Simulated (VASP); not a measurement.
# CaO, charged layer: which settings are enough?

CaO, sheet, 4 atoms in the cell. PBEsol; PAW potentials Ca_sv, O (PBE set). VASP 6.6.1.

Wanted: energies over the neutral cell within 0.003 eV.

Starting cell: layer relaxed first with the same functional; Charge step (e per cell): 0.05.

POSCAR of the starting run:
```
CaO
1.0
    3.2946230356      0.0000000000      0.0000000000
    3.2946230356      3.2946230356      0.0000000000
    0.0000000000      0.0000000000     16.3648962164
Ca O
2 2
Direct
    0.0000000000      0.0000000000      0.5722551547
    0.0000000000      0.5000000000      0.4277448453
    0.0000000000      0.0000000000      0.4302025159
    0.0000000000      0.5000000000      0.5697974838
```

The series start from vacuum (Å): 14; truncation: LCOARSEN F, default padding; k spacing (1/Å): 0.2; Cutoff ENCUT (eV): 525; PREC: Accurate; ALGO: Normal. Each series keeps the choices made before it, and each single choice may use up half of a tolerance. Times cover all steps of a run.

## Vacuum (Å)

| Vacuum (Å) | Energies over the neutral cell, largest deviation (eV) |
|---|---|
| 8 | 0.0009 |
| 11 | 0.0001 |
| 14 | 0.0000 |
| 18 (reference) | 0.0000 |

Chosen: 8, the loosest value from which every tighter one stays within half of the tolerance.

## Truncation

| Truncation | Energies over the neutral cell, largest deviation (eV) |
|---|---|
| LCOARSEN F, default padding | 0.0000 |
| LCOARSEN T | 0.0000 |
| IPAD 1, FACTOR 0.5 | 0.0349 |

Chosen: LCOARSEN F, default padding.

## k spacing (1/Å)

| k spacing (1/Å) | Energies over the neutral cell, largest deviation (eV) |
|---|---|
| 0.5 | 0.0027 |
| 0.3 | 0.0019 |
| 0.2 | 0.0005 |
| 0.1 (reference) | 0.0000 |

Chosen: 0.2.

## Cutoff ENCUT (eV)

| Cutoff ENCUT (eV) | Energies over the neutral cell, largest deviation (eV) |
|---|---|
| 400 | 0.0003 |
| 460 | 0.0000 |
| 525 | 0.0001 |
| 725 (reference) | 0.0000 |

Chosen: 400.

## All choices together

| Input | Energies over the neutral cell, largest deviation (eV) |
|---|---|
| uniform background, no truncation (naive) | 0.0621 |
| chosen settings | 0.0011 |
| reference settings throughout | 0.0000 |

The tolerance is met.

Values of the reference run: Energies over the neutral cell: 0.1689, 0.09001, 0 eV over the neutral cell.

## The input

INCAR.step1:
```
SYSTEM = CaO
ALGO = Normal
EDIFF = 1E-6
ENCUT = 400
GGA = PS
ISMEAR = 0
KERNEL_TRUNCATION/IDIMENSIONALITY = 2
KERNEL_TRUNCATION/ISURFACE = 3
KERNEL_TRUNCATION/LCOARSEN = .FALSE.
KERNEL_TRUNCATION/LTRUNCATE = .TRUE.
KPAR = 4
LASPH = .TRUE.
LCHARG = .FALSE.
LREAL = .FALSE.
LWAVE = .FALSE.
NELM = 150
PREC = Accurate
SIGMA = 0.05
```

INCAR.step2, as INCAR.step1 but for:
```
+ NELECT = 31.95
```

INCAR.step3 changes the same tag again: NELECT = 31.975.

KPOINTS:
```
Automatic mesh
0
Gamma
  14 10 1
  0 0 0
```

POSCAR:
```
CaO
1.0
    3.2946230356      0.0000000000      0.0000000000
    3.2946230356      3.2946230356      0.0000000000
    0.0000000000      0.0000000000     10.3648962164
Ca O
2 2
Direct
    0.0000000000      0.0000000000      0.6140820017
    0.0000000000      0.5000000000      0.3859179983
    0.0000000000      0.0000000000      0.3897983579
    0.0000000000      0.5000000000      0.6102016416
```

Commands (each step's output is kept before the next begins):
```
cat potpaw_PBE.64/Ca_sv/POTCAR potpaw_PBE.64/O/POTCAR > POTCAR
cp INCAR.step1 INCAR
mpirun -np 4 vasp_std > vasp.out
rm WAVECAR CHG
cp INCAR.step2 INCAR
mpirun -np 4 vasp_std > vasp.out
rm WAVECAR CHG
cp INCAR.step3 INCAR
mpirun -np 4 vasp_std > vasp.out
```

Limits: An infinite charged layer has no vacuum level far away: the truncated interaction sets the zero in the layer itself, so the energy per hole falls with the charge and equals the ionisation potential only at small charge.

The chosen input took VASP 6.6.1 177 s on 4 cores (Intel Xeon Platinum 8259CL @ 2.50GHz (Skylake/Cascade Lake)), a shared host.

## An input that fails: LDIPOL on a charged cell that isn't cubic

VASP's message: LDIPOL = .TRUE. must be selected only for cubic supercells, since the quadrupole corrections are currently only implemented for this specific geometry. Please change your box, or set ….

Changes against the starting input:
```
(all steps)
- KERNEL_TRUNCATION/LTRUNCATE = True
- KERNEL_TRUNCATION/IDIMENSIONALITY = 2
- KERNEL_TRUNCATION/ISURFACE = 3
- KERNEL_TRUNCATION/LCOARSEN = False
+ LDIPOL = True
+ IDIPOL = 3
+ DIPOL = 0.5 0.5 0.5
+ AMIN = 0.01
```
